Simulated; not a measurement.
# ScGa2N3 (Cmc2_1) at 2 levels of theory

One geometry, relaxed with PBE; plane waves with PAW potentials, scalar-relativistic. No spin polarisation. Gaps are the least over mesh and band path; pressure is positive in compression.

```
CELL_PARAMETERS angstrom
5.00254 -2.88713 0.00000
5.00254 2.88713 0.00000
0.00000 0.00000 5.24379
ATOMIC_POSITIONS crystal
Sc 0.17516 0.82484 0.50605
Sc 0.82484 0.17516 0.00605
Ga 0.50372 0.83597 0.99784
Ga 0.49628 0.16403 0.49784
Ga 0.16403 0.49628 0.99784
Ga 0.83597 0.50372 0.49784
N 0.52062 0.83126 0.62178
N 0.16874 0.47938 0.62178
N 0.82007 0.17993 0.59972
N 0.47938 0.16874 0.12178
N 0.83126 0.52062 0.12178
N 0.17993 0.82007 0.09972
```

```tsv
level	cutoff (eV)	k mesh	gap (eV)	pressure (GPa)
PBE	420	6×6×4	2.92	0.0
```

Question: What comes out on the same cell with r2SCAN?

Answer:
```
 level  cutoff (eV)  k mesh  gap (eV)  pressure (GPa)
r2SCAN          500   6×6×4      3.35            -4.4
```

The cell was found from a proposed guess, not taken from experiment.

Time and hardware: 4 of the runs behind this (inputs of 12 atoms) needed 67 s to 8.1 min of wall time each, on one thread of AMD EPYC 7R43 (Zen 3). The hosts were shared, and the program was a development build.
